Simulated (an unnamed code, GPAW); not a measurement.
# The basis that the transmission of N2 in line between two Al chains needs

Aim: T(E), conductance and thermopower of N2 in line between two Al chains, and what cheaper settings cost in accuracy.

Method: unnamed-code plane waves; Landauer transmission by layers, zero bias, in the first sound run; inputs show where later runs differ, in GPAW 26.7.0 and the unnamed code.

## 1. The starting structure

The cell holds 14 atoms: 12 Al and 2 N. Its edges and angles: a = 9.000 Å, b = 9.000 Å, c = 31.003 Å, α = 90.0°, β = 90.0°, γ = 90.0°. Regions: left lead, 6 atoms (6 Al); channel, 2 atoms (2 N); right lead, 6 atoms (6 Al). Vacuum lies along a and b. The structure is stacked along c, and the current runs across the ab planes.

## 2. Plane waves, PBE

Plane waves give the reference curve, free of the bias of atom-centred orbitals.

Input file input.yaml:

```yaml
crystal:
  lattice:
    - [9.0, 0.0, 0.0]
    - [0.0, 9.0, 0.0]
    - [0.0, 0.0, 31.0026]
  atoms:
    - { symbol: Al, position: [0.5, 0.5, 0.0387064311] }
    - { symbol: Al, position: [0.5, 0.5, 0.1161192932] }
    - { symbol: Al, position: [0.5, 0.5, 0.1935321554] }
    - { symbol: Al, position: [0.5, 0.5, 0.2709450175] }
    - { symbol: Al, position: [0.5, 0.5, 0.3483578797] }
    - { symbol: Al, position: [0.5, 0.5, 0.4257707418] }
    - { symbol: "N", position: [0.5, 0.5, 0.4816144452] }
    - { symbol: "N", position: [0.5, 0.5, 0.5183855548] }
    - { symbol: Al, position: [0.5, 0.5, 0.5742292582] }
    - { symbol: Al, position: [0.5, 0.5, 0.6516421203] }
    - { symbol: Al, position: [0.5, 0.5, 0.7290549825] }
    - { symbol: Al, position: [0.5, 0.5, 0.8064678446] }
    - { symbol: Al, position: [0.5, 0.5, 0.8838807068] }
    - { symbol: Al, position: [0.5, 0.5, 0.9612935689] }
kpoints:
  mp_grid: { grid: [1, 1, 3] }
hamiltonian:
  xc: pbe
scf:
  occupations: { method: fermi_dirac, width: 0.1 }
output:
  transmission:
    leads: [[0, 1]]
    e_range: [-2, 2]
    de: 0.05
    kmesh: [1, 1]
    reduced_basis: true
  write_potential: true
  write_density: true
  volumetric_format: npy
```

Started as:

```sh
$ dft run input.yaml --threads 2 --pin off --max-ram 4096MiB --backend cpu --events-out ev --progress --plain --runs-dir out
```

Numbers of over 12 decimals in the logs are rounded to 6 here.

The log of the run:

```text
Engine: dft, x86_64-unknown-linux-gnu
Pseudopotentials: kind: paw
Pseudopotential: Al, paw, valence charge 3, recommended cutoff 420 eV (normal), Al.paw
Pseudopotential: N, paw, valence charge 5, recommended cutoff 420 eV (normal), N.paw
Functional definition: PBE
  parameter kappa = 0.804
  parameter beta = 0.066725
  exchange = pbe_x(kappa = kappa, mu = beta*pi^2/3)
  correlation = pbe_c(beta = beta)
Crystal: 14 atoms, lattice volume = 2511.211 Å³
Basis set: ecut = 420 eV, 48971 PW (Γ)
Bands: 37, of which v1, the nominal top of the filled ones, is band 23 counted from 1 (22 counted from 0)
Symmetry: 16 space group operations
Space group: P4/mmm (ITA 123), of the structure as read, at distance tolerance 1.4e-4 Å
k-points: 2 of 3
Non-local potential: Al, projectors of the file, l = 0: 2, l = 1: 2, l = 2: 1
Non-local potential: N, projectors of the file, l = 0: 2, l = 1: 2, l = 2: 1
PAW form: soft (Blöchl's): semilocal exchange-correlation on the pseudo side does not see the compensation charge
PAW one-centre angular grid: Al, 110 points (default); XC on 64 Gauss nodes
PAW one-centre angular grid: N, 110 points (default); XC on 64 Gauss nodes
Initial density: superposition of atomic densities (neutral atoms: chi_scale 0, normalization atom), corrected by the library's trained network
Initial wavefunctions: pseudopotential atomic-orbital guess
Functional: x = pbe(κ = 0.804, μ = 0.219515), c = pbe(β = 0.066725)
SCF iter   1: F=—  HF=-7194.441483 eV  |F-HF|=—  |Δ(HF+E_count)|=         —  Δρ=4.17e-3  dr2=4.08e0  ethr=1.77e-3  ⟨swp⟩=19.5  Hψ=467  notcnv=0
preconditioner: auto → LDOS  [metal: Δε(μ)=0.164 eV  Ē_g=4.468 eV  σ=0.100 eV  W_gap=0.36  n_scr=96 (ndim 8)  ℏωp=4.7 eV  f_vac=0.621  D(μ)=15.86/eV (n_scr^D=58)  β→1.0]
SCF iter   2: F=—  HF=-7194.247317 eV  |F-HF|=—  |Δ(HF+E_count)|=   1.94e-1  Δρ=9.51e-4  dr2=1.33e-1  ethr=1.77e-3  ⟨swp⟩=3.0  Hψ=118  notcnv=0
SCF iter   3: F=—  HF=-7194.301551 eV  |F-HF|=—  |Δ(HF+E_count)|=   5.42e-2  Δρ=5.55e-4  dr2=4.09e-2  ethr=2.88e-4  ⟨swp⟩=2.0  Hψ=87  notcnv=0
SCF iter   4: F=—  HF=-7194.300023 eV  |F-HF|=—  |Δ(HF+E_count)|=   1.53e-3  Δρ=9.52e-5  dr2=1.12e-3  ethr=8.89e-5  ⟨swp⟩=1.0  Hψ=74  notcnv=0
SCF iter   5: F=—  HF=-7194.300495 eV  |F-HF|=—  |Δ(HF+E_count)|=   4.73e-4  Δρ=3.70e-5  dr2=1.18e-4  ethr=2.43e-6  ⟨swp⟩=2.0  Hψ=130  notcnv=0
SCF iter   6: F=—  HF=-7194.300509 eV  |F-HF|=—  |Δ(HF+E_count)|=   1.34e-5  Δρ=1.15e-5  dr2=1.52e-5  ethr=2.57e-7  ⟨swp⟩=2.0  Hψ=110  notcnv=0
SCF iter   7: F=—  HF=-7194.300625 eV  |F-HF|=—  |Δ(HF+E_count)|=   1.16e-4  Δρ=4.92e-6  dr2=3.23e-6  ethr=3.31e-8  ⟨swp⟩=2.0  Hψ=96  notcnv=0
SCF iter   8: F=—  HF=-7194.300624 eV  |F-HF|=—  |Δ(HF+E_count)|=   8.90e-8  Δρ=1.46e-6  dr2=1.51e-7  ethr=7.02e-9  ⟨swp⟩=2.0  Hψ=125  notcnv=0
SCF iter   9: F=-7194.300625 eV  HF=-7194.300625 eV  |F-HF|=5.89e-9  |Δ(HF+E_count)|=   5.97e-8  Δρ=3.23e-7  dr2=1.19e-8  ethr=2.17e-10  ⟨swp⟩=6.5  Hψ=199  notcnv=0
SCF 1 converged in 9 iterations: F = -7194.300625 eV  dr2 = 1.19e-8
  greatest PAW one-centre occupation: 0.818 electrons in one spin orbital (limit 2), on the N atom at site 7 (counted from 0), in its partial waves of l = 0
transmission: 39 of 234 steps passed
transmission: 78 of 234 steps passed
[...]
transmission: 234 of 234 steps passed
WARN: The output density's exchange-correlation potential varies sharply where the density is thin. Do not read a vacuum level from v_tot or v_xc, or from such a field of the output density. On a cell that repeats whose density bears no net charge and no dipole along the vacuum's axis use v_es (v_loc + v_h of the components); under efield.dipole_correction with no amplitude use v_es + v_field, which holds any externa [...]
SCF converged after 9 iterations
Free energy (F): -7194.300625 eV
Harris-Foulkes:  -7194.300625 eV  (|F-HF|=5.89e-9)
Internal energy: -7193.761228 eV  (E = F + TS)
E sigma→0 (E₀):  -7194.030926 eV
Entropy (-TS):   -0.539397 eV (-38.528 meV/atom)
Fermi energy:    -3.038746 eV
--- Per-component energies (eV) ---
  E_band       = -361.390982
  E_kinetic    = 496.045466
  E_local      = -2939.815697  (includes V_loc(G=0)·N_el)
  E_nonlocal   = 227.485614
  E_hartree    = 1194.793348
  E_xc         = -559.601872
  E_vxc        = -449.111041  (∫ρ·V_xc dr)
  E_paw        = -5865.790163  (= ΣΔE_a)
  E_vpaw       = -85.581778  (= ΣTr[D̂ρ^β])
  E_aug_tail   = 0.000171  (compensation charges beyond the density's cutoff)
  E_ewald      = 253.121905
  E_smearing   = -0.539397  (= −TS)
  E_closure    = 0.000000  (closes the sum)
  Σ components = -7194.300625   (vs F -7194.300625, Δ=0.00e0)
--- Band table (eV) ---
  k-point 0: bands = [... 19 lower, -3.4266, -3.2027, -3.2027, -3.1545, -3.1545, -2.6427, -2.6427, -2.5243, ... 10 higher]
  k-point 1: bands = [... 19 lower, -3.3983, -3.3031, -3.3031, -3.0183, -3.0183, -2.8149, -2.8149, -2.3299, ... 10 higher]
--- Transmission ---
  basis      : 717 plane waves across, 39 finite elements along
  points     : 1, standing for a mesh of 1 x 1
  energies   : 81 from -2.000000 to 2.000000 eV about the Fermi level, 0.050000 eV apart; the leads are filled to 0.000000 eV, and channels, transmission and decay are at 0.000000 eV
  crystal 0  : Al1, at the sites [0, 1], period 2.4000 Å, over 28.80 Å; its Hamiltonian steps by up to 15.4 meV
    offset         : up to 0.0000 Å between an atom of the period and one for which it stands
    channels       : 2.000000e0 a spin
    conductance    : none, the energies end too early or step too widely for 300 K: set another output.transmission.e_range or a lower de, or, where they end at an eighth of basis.ecutwfc, a higher one
  junction   : crystal 0 to crystal 0, 0.70 to 29.30 Å
    transmission   : 1.804005e0 a spin
    error estimate : 8.209657e-5 a spin from the reduction of the transverse basis, at the most 2.167334e-4 at -0.350000 eV
    conductance    : none, the energies end too early or step too widely for 300 K: set another output.transmission.e_range or a lower de, or, where they end at an eighth of basis.ecutwfc, a higher one
```

It took 2.1 min on 2 threads of Intel Xeon Platinum 8259CL at 2.50GHz (Skylake/Cascade Lake), shared host; peak memory 1.9 GiB.

In the SCF lines HF is the Harris–Foulkes energy and dr2 the Hartree energy of the density residual, in eV; the loop may stop once dr2 is under the threshold and the program's other checks hold. Hψ counts applications of the Hamiltonian.

This step gave:

```yaml
free_energy: -7194.3006 eV
smearing_term_ts: 0.5394 eV
symmetry_operations: 16
lead_level: 0 eV from the Fermi level
transmission_at_the_fermi_level_one_spin: 1.804
open_channels_of_the_lead_at_the_fermi_level_one_spin: 2
step_of_the_potential_along_the_lead: 15.4 meV
offset_of_the_lead: 0 Å
```

One spin. Table of transmission, zone mean by energy, zero at the Fermi level:

energy (eV), transmission, zone mean and a bar:
```
    -2.00       0.01 
    -1.85       0.00 
    -1.70       0.00 
    -1.60       0.00 
    -1.45       0.00 
    -1.30       0.00 
    -1.15       0.00 
    -1.05       0.00 
    -0.90       0.00 
    -0.75       0.00 
    -0.60       0.00 
    -0.50       0.00 
    -0.35       1.34 ######################
    -0.20       1.72 #############################
    -0.05       1.80 ##############################
     0.00       1.80 ##############################
     0.05       1.79 ##############################
     0.20       1.72 #############################
     0.35       1.61 ###########################
     0.50       1.52 #########################
     0.60       1.48 #########################
     0.75       1.42 ########################
     0.90       1.78 ##############################
     1.05       1.47 ########################
     1.15       1.41 ########################
     1.30       1.36 #######################
     1.45       1.33 ######################
     1.60       1.31 ######################
     1.70       1.30 ######################
     1.85       1.29 #####################
     2.00       1.28 #####################
```

One spin. The open channels, zone mean by energy, zero at the Fermi level:

| energy (eV) | open channels, zone mean |
| --- | --- |
| -2.00 | 1 |
| -1.85 | 1 |
| -1.70 | 1 |
| -1.60 | 1 |
| -1.45 | 1 |
| -1.30 | 1 |
| -1.15 | 0 |
| -1.05 | 0 |
| -0.90 | 0 |
| -0.75 | 0 |
| -0.60 | 0 |
| -0.50 | 0 |
| -0.35 | 2 |
| -0.20 | 2 |
| -0.05 | 2 |
| 0.00 | 2 |
| 0.05 | 2 |
| 0.20 | 2 |
| 0.35 | 2 |
| 0.50 | 2 |
| 0.60 | 2 |
| 0.75 | 2 |
| 0.90 | 3 |
| 1.05 | 3 |
| 1.15 | 3 |
| 1.30 | 3 |
| 1.45 | 3 |
| 1.60 | 3 |
| 1.70 | 3 |
| 1.85 | 3 |
| 2.00 | 3 |

Crystal 0, spin -, k parallel (0, 0); distinct values, listed up to 1.5 1/Å. The Im kz of the slowest decaying states by energy, zero at the Fermi level:

| energy (eV) | decay 1 (Å⁻¹) | decay 2 (Å⁻¹) | decay 3 (Å⁻¹) | decay 4 (Å⁻¹) |
| --- | --- | --- | --- | --- |
| -2.0000 | 0.669 | 1.15 | 1.26 | 1.33 |
| -1.7500 | 0.614 | 1.12 | 1.24 | 1.31 |
| -1.5000 | 0.554 | 1.09 | 1.21 | 1.28 |
| -1.2500 | 0.0255 | 0.487 | 1.06 | 1.18 |
| -1.0000 | 0.0825 | 0.408 | 1.03 | 1.15 |
| -0.7500 | 0.105 | 0.310 | 0.999 | 1.12 |
| -0.5000 | 0.117 | 0.160 | 0.965 | 1.09 |
| -0.2500 | 0.121 | 0.931 | 1.06 | 1.15 |
| 0.0000 | 0.118 | 0.895 | 1.03 | 1.12 |
| 0.2500 | 0.109 | 0.857 | 1.00 | 1.09 |
| 0.5000 | 0.0913 | 0.818 | 0.967 | 1.06 |
| 0.7500 | 0.0585 | 0.777 | 0.932 | 1.03 |
| 1.0000 | 0.733 | 0.896 | 0.994 | 1.08 |
| 1.2500 | 0.687 | 0.859 | 0.961 | 1.05 |
| 1.5000 | 0.637 | 0.820 | 0.926 | 1.02 |
| 1.7500 | 0.583 | 0.779 | 0.889 | 0.985 |
| 2.0000 | 0.523 | 0.735 | 0.852 | 0.951 |

Crystal 0, spin -, k parallel (0, 0). The Re kz of states that move upwards by energy, zero at the Fermi level:

| energy (eV) | channel 1 (Å⁻¹) | channel 2 (Å⁻¹) | channel 3 (Å⁻¹) |
| --- | --- | --- | --- |
| -2.00 | 1.14 | - | - |
| -1.90 | 1.15 | - | - |
| -1.80 | 1.17 | - | - |
| -1.70 | 1.18 | - | - |
| -1.55 | 1.21 | - | - |
| -1.45 | 1.23 | - | - |
| -1.35 | 1.26 | - | - |
| -1.25 | - | - | - |
| -1.15 | - | - | - |
| -1.05 | - | - | - |
| -0.90 | - | - | - |
| -0.80 | - | - | - |
| -0.70 | - | - | - |
| -0.60 | - | - | - |
| -0.50 | - | - | - |
| -0.40 | 0.0490 | 0.0490 | - |
| -0.25 | 0.211 | 0.211 | - |
| -0.15 | 0.270 | 0.270 | - |
| -0.05 | 0.318 | 0.318 | - |
| 0.00 | 0.339 | 0.339 | - |
| 0.05 | 0.359 | 0.359 | - |
| 0.15 | 0.396 | 0.396 | - |
| 0.25 | 0.431 | 0.431 | - |
| 0.40 | 0.477 | 0.477 | - |
| 0.50 | 0.506 | 0.506 | - |
| 0.60 | 0.533 | 0.533 | - |
| 0.70 | 0.559 | 0.559 | - |
| 0.80 | 0.583 | 0.583 | - |
| 0.90 | -1.30 | 0.607 | 0.607 |
| 1.05 | -1.24 | 0.641 | 0.641 |
| 1.15 | -1.22 | 0.662 | 0.662 |
| 1.25 | -1.21 | 0.683 | 0.683 |
| 1.35 | -1.19 | 0.704 | 0.704 |
| 1.45 | -1.18 | 0.723 | 0.723 |
| 1.55 | -1.16 | 0.743 | 0.743 |
| 1.70 | -1.14 | 0.771 | 0.771 |
| 1.80 | -1.13 | 0.789 | 0.789 |
| 1.90 | -1.12 | 0.806 | 0.806 |
| 2.00 | -1.11 | 0.824 | 0.824 |

The electrostatic potential energy of an electron (with the applied field's), less the Fermi level, planar mean oscillates, so the rows of the table below give means over windows of 2.37 Å about each position, cut where the curve ends. Its maxima inside the range that stand out by 2 % of the span (Å: eV): 2.4: 3.83, 4.7: 3.83, 7.2: 3.84, 9.6: 3.80, 12.1: 3.67, 14.2: 3.53, 15.5: 3.36, 16.8: 3.53, 18.9: 3.67, 21.4: 3.80, 23.8: 3.84, 26.3: 3.83, 28.6: 3.83. Its minima: 1.1: 3.04, 3.6: 3.03, 6.0: 3.04, 8.5: 3.03, 10.9: 2.93, 13.3: 2.81, 14.9: 2.93, 16.1: 2.93, 17.7: 2.81, 20.1: 2.93, 22.5: 3.03, 25.0: 3.04, 27.4: 3.03, 29.9: 3.04.

Electrostatic potential energy of an electron (with the applied field's), less the Fermi level, planar mean against z; means over each step:

z (Å), electrostatic potential energy of an electron (with the applied field's), less the Fermi level, planar mean (eV) and a bar from the least value:
```
     1.19       3.37 ##############################
     3.56       3.37 #############################
     5.93       3.37 ##############################
     8.29       3.37 #############################
    10.67       3.28 #################
    13.04       3.17 ##
    15.41       3.17 ##
    17.77       3.16 
    20.14       3.27 ################
    22.52       3.36 #############################
    24.89       3.37 ##############################
    27.25       3.37 #############################
    29.62       3.37 ##############################
```

The valence density, planar mean oscillates, so the rows of the table below give means over windows of 2.44 Å about each position, cut where the curve ends. Its maxima inside the range that stand out by 2 % of the span (Å: e/Å³): 2.4: 0.0176, 4.9: 0.0176, 7.3: 0.0177, 9.8: 0.0179, 12.3: 0.0180, 14.9: 0.0597, 16.1: 0.0597, 18.7: 0.0180, 21.2: 0.0179, 23.7: 0.0177, 26.1: 0.0176, 28.6: 0.0176. Its minima: 1.1: 0.0126, 3.6: 0.0126, 6.0: 0.0126, 8.5: 0.0127, 10.9: 0.0126, 13.3: 0.0117, 15.5: 0.0469, 17.7: 0.0117, 20.1: 0.0126, 22.5: 0.0127, 25.0: 0.0126, 27.4: 0.0126, 29.9: 0.0126.

Table of valence density, planar mean by z; means over each step:

| z (Å) | valence density, planar mean (e/Å³) |
| --- | --- |
| 1.22 | 0.0155 |
| 3.66 | 0.0154 |
| 6.10 | 0.0155 |
| 8.54 | 0.0155 |
| 10.98 | 0.0154 |
| 13.42 | 0.0197 |
| 15.86 | 0.0482 |
| 18.30 | 0.0152 |
| 20.74 | 0.0155 |
| 23.18 | 0.0155 |
| 25.62 | 0.0154 |
| 28.06 | 0.0154 |
| 30.50 | 0.0146 |

T at the Fermi level is 1.80 of 2 open channels a spin.

(Continued in part 2 of 3.)

[Logs are printed without paths, hosts, clocks, repeated set-up lines and the standing remarks that a program may print on its own settings, such as how far it seeks lower states.]

[Hosts, paths, dates, database ids (printed as entryN), source tags and the programs' standing remarks are cut or masked in the printed files.]
